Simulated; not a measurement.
ZrGe3O8 on the sites of monoclinic HfO2 (relaxed group P2) at its r2SCAN geometry, run at 3 levels of theory. The cell comes from a prototype generator: it can be a known phase or a hypothetical one. No magnetic order is allowed.

The PBE+SOC input:
```yaml
crystal:
  lattice:
    - [4.8768222784, 0.1437597293, 0.396691655]
    - [0.1449928005, 4.5615064253, 0.0175872856]
    - [-0.4325275048, -0.0066618887, 5.3187637304]
  atoms:
    - { symbol: Zr, position: [0.2500080824, 0.4999971194, 0.7035685859] }
    - { symbol: Ge, position: [0.7500020779, 0.9999932845, 0.8395031417] }
    - { symbol: Ge, position: [0.7500002113, 0.5000020292, 0.3286482483] }
    - { symbol: Ge, position: [0.2500033184, 8.1002e-06, 0.169989091] }
    - { symbol: O, position: [0.4413163042, 0.8067949893, 0.8976307524] }
    - { symbol: O, position: [0.6025011713, 0.2651549438, 0.6005472741] }
    - { symbol: O, position: [0.5642044771, 0.2512345168, 0.1008599897] }
    - { symbol: O, position: [0.4225606342, 0.7342489803, 0.3800907117] }
    - { symbol: O, position: [0.0774332669, 0.2657455602, 0.3800936307] }
    - { symbol: O, position: [0.9357887095, 0.7487817007, 0.1008749953] }
    - { symbol: O, position: [0.8974991921, 0.7348317576, 0.6005590628] }
    - { symbol: O, position: [0.0586825546, 0.1932070177, 0.8976345163] }
kpoints:
  mp_grid: { grid: [6, 6, 6] }
  band_path:
    path:
      - [0.0, 0.0, 0.0]
      - [7.6783e-06, 0.0, -0.4999999999]
      - [-0.4999923217, 0.0, -0.4999999999]
      - [-0.4999999999, 0.0, 0.0]
      - [-0.4999999999, -0.5, -1.05862e-05]
      - [-0.4999923217, -0.5, -0.5000105861]
      - [7.6783e-06, -0.5, -0.5000105861]
      - [0.0, -0.5, -1.05862e-05]
      - [0.0625, 0.197917, 0.0]
    npoints: 1
hamiltonian:
  xc: pbe
scf:
  occupations: { method: fixed }
  n_extra_bands: 14
magnetization:
  noncollinear: true
  spin_orbit: true
output:
  forces: true
  stress: true
  eigenvalues: true
```

Main results, then, where recorded, the levels near the gap in eV from the Fermi energy (columns number the bands from 0), one row a point of the path (Γ, Z, D, B, A, E, C₂, Y₂, (0.062, 0.198, 0)):
```
Crystal: 12 atoms, lattice volume = 118.990 Å³
Symmetry: 1 space group operations + 1 with time reversal
Magnetic group: BNS 1.2 (UNI 2)
```
```
Basis set: ecut = 420 eV, 2329 PW (Γ)
Bands: 116, of which v1, the nominal top of the filled ones, is band 102 counted from 1 (101 counted from 0)
k-points: 112 of 216 (time reversal used)
Free energy (F): -21613.208834 eV
Fermi energy:    10.055319 eV
--- Forces (eV/Å), atoms counted from 1 ---
  atom   1  Zr    -0.00283    -0.00018      0.03442
  atom   2  Ge    -0.00203      0.00014      0.02636
  atom   3  Ge      0.01030      0.00003    -0.12663
  atom   4  Ge    -0.00614    -0.00013      0.07460
  atom   5  O     -0.14934    -0.30536    -0.14950
  atom   6  O     -0.19615      0.05516    -0.09995
  atom   7  O     -0.08780      0.08801    -0.09885
  atom   8  O     -0.10918    -0.07391      0.29971
  atom   9  O       0.05973      0.07323      0.31370
  atom  10  O       0.10247    -0.08809    -0.08369
  atom  11  O       0.20980    -0.05496    -0.06711
  atom  12  O       0.17118      0.30606    -0.12302
--- Stress (GPa, compression-positive) ---
        9.142079      -0.091860       0.051741
       -0.091860       8.543688      -0.009115
        0.051741      -0.009115       8.510531
  P = ⅓ Tr σ = 8.7321 GPa (87.321 kbar)
```

With PBE+SOC the valence top lies at k = (0.062, 0.198, 0) and the conduction bottom at Γ, 2.89 eV higher; the smallest vertical gap, at Γ, is 2.90 eV. Least and direct gap differ so little that the kind isn't settled.

Q: In the first input these blocks are replaced (the band path and keys that only write files left aside):
```yaml
hamiltonian:
  xc: r2scan
scf:
  occupations: { method: fixed }
  n_extra_bands: 7
```
(magnetization left out)
What comes out?

A:
```
Basis set: ecut = 500 eV, 3029 PW (Γ)
Bands: 58, of which v1, the nominal top of the filled ones, is band 51 counted from 1 (50 counted from 0)
k-points: 112 of 216 (time reversal used)
Free energy (F): -21658.192104 eV
Fermi energy:    9.637347 eV
--- Forces (eV/Å), atoms counted from 1 ---
  atom   1  Zr      0.00012    -0.00015    -0.00191
  atom   2  Ge      0.00010      0.00016      0.00030
  atom   3  Ge    -0.00009    -0.00014      0.00128
  atom   4  Ge    -0.00023    -0.00003      0.00144
  atom   5  O     -0.00039      0.00024      0.00067
  atom   6  O     -0.00091      0.00028    -0.00003
  atom   7  O       0.00042    -0.00011    -0.00053
  atom   8  O       0.00037    -0.00056    -0.00048
  atom   9  O       0.00016      0.00072    -0.00043
  atom  10  O     -0.00057    -0.00025    -0.00078
  atom  11  O       0.00098    -0.00026      0.00008
  atom  12  O       0.00005      0.00011      0.00038
--- Stress (GPa, compression-positive) ---
        0.026191       0.001743       0.000954
        0.001743       0.018973      -0.001450
        0.000952      -0.001450       0.016438
  P = ⅓ Tr σ = 0.0205 GPa (0.205 kbar)
```
```tsv
band_47	band_48	band_49	band_50	band_51	band_52	band_53
-0.517	-0.272	-0.112	0.000	3.555	5.182	5.780
-0.978	-0.680	-0.290	-0.058	4.588	5.589	5.866
-0.730	-0.690	-0.587	-0.307	5.262	5.405	5.691
-0.539	-0.380	-0.330	-0.299	4.844	4.899	5.651
-0.552	-0.501	-0.469	-0.275	4.911	5.313	5.876
-0.924	-0.915	-0.547	-0.513	5.315	5.588	5.632
-0.806	-0.802	-0.582	-0.314	5.183	5.347	5.711
-0.415	-0.354	-0.201	-0.094	4.647	5.655	5.966
-0.600	-0.498	-0.216	0.006	4.065	5.337	5.696
```
The r2SCAN gap is indirect, 3.549 eV (k = (0.062, 0.198, 0) to Γ), below the direct gap of 3.555 eV at Γ. Least and direct gap differ so little that the kind isn't settled. The mean stress is close to zero (0.02 GPa).

Q: Another run on the same cell gave
```
Basis set: ecut = 420 eV, 2329 PW (Γ)
Bands: 58, of which v1, the nominal top of the filled ones, is band 51 counted from 1 (50 counted from 0)
k-points: 36 of 64 (time reversal used)
hybrid outer 1: dexx = +5.851e-2 eV, tail = 2.04e-4 eV
hybrid outer 2: dexx = +2.440e-6 eV, tail = 5.75e-8 eV, Δε = 5.79e-3 eV, ΔF = 8.85e-3 eV/Å
Free energy (F): -21616.023194 eV
Fermi energy:    8.803654 eV
--- Forces (eV/Å), atoms counted from 1 ---
  atom   1  Zr      0.01268      0.00006    -0.15635
  atom   2  Ge    -0.00029      0.00014      0.00511
  atom   3  Ge      0.00009    -0.00014    -0.00086
  atom   4  Ge      0.00224      0.00001    -0.02886
  atom   5  O     -0.06382    -0.02315    -0.01130
  atom   6  O     -0.09590      0.08490      0.06884
  atom   7  O       0.01810    -0.05194      0.03023
  atom   8  O       0.00337    -0.05934    -0.00782
  atom   9  O     -0.00162      0.05953    -0.00801
  atom  10  O     -0.02304      0.05151      0.02683
  atom  11  O       0.08362    -0.08506      0.08316
  atom  12  O       0.06459      0.02349    -0.00111
--- Stress (GPa, compression-positive) ---
       -2.021228      -0.127479      -0.033870
       -0.127479      -1.731267      -0.012024
       -0.033870      -0.012024      -1.608287
  P = ⅓ Tr σ = -1.7869 GPa (-17.869 kbar)
```
```tsv
band_47	band_48	band_49	band_50	band_51	band_52	band_53
-0.475	-0.282	-0.107	0.000	4.684	6.410	7.034
-0.963	-0.692	-0.279	-0.067	5.794	6.833	7.130
-0.750	-0.731	-0.588	-0.342	6.487	6.641	6.955
-0.546	-0.379	-0.375	-0.263	6.044	6.080	6.908
-0.606	-0.548	-0.508	-0.281	6.100	6.540	7.113
-0.978	-0.978	-0.599	-0.577	6.537	6.833	6.878
-0.800	-0.793	-0.626	-0.378	6.410	6.586	6.968
-0.427	-0.383	-0.203	-0.115	5.834	6.882	7.232
-0.602	-0.469	-0.243	0.003	5.215	6.578	6.924
```
Which level of theory and mesh gave it?

A: It is HSE06, judged by the exchange loop and the size of the gap (a near hybrid could fit too), on 4×4×4; the blocks that differ from the first input, but for the band path:
```yaml
kpoints:
  mp_grid: { grid: [4, 4, 4] }
hamiltonian:
  xc: hse06
scf:
  occupations: { method: fixed }
  n_extra_bands: 7
```
(magnetization left out)
HSE06 gives an indirect gap of 4.681 eV, from k = (0.062, 0.198, 0) to Γ; the least direct gap is 4.684 eV at Γ. Least and direct gap differ so little that the kind isn't settled. The mean pressure at these positions is -1.8 GPa, compression counted positive. The stress of a hybrid is loosely converged here.

Small level splittings and stresses of the hybrids carry the error of their coarser meshes.

Totals of different functionals, or with and without spin-orbit coupling, can't be compared.

Only the levels marked +SOC include spin-orbit coupling.

Timing: 6 timed runs behind this (inputs of 12 atoms) took 7.4 to 99 s of wall time each (median 21 s), on one NVIDIA H100 GPU, with 2 threads of AMD EPYC 7R13 (Zen 3). Among them: PBE band structure, 7.4 s; r2SCAN single point, 14 s; r2SCAN relaxation, 28 s; HSE06 single point, 91 s; PBE relaxation, 99 s. Each time covers all that its run computed. The hosts were shared with other jobs. The program was a development build.
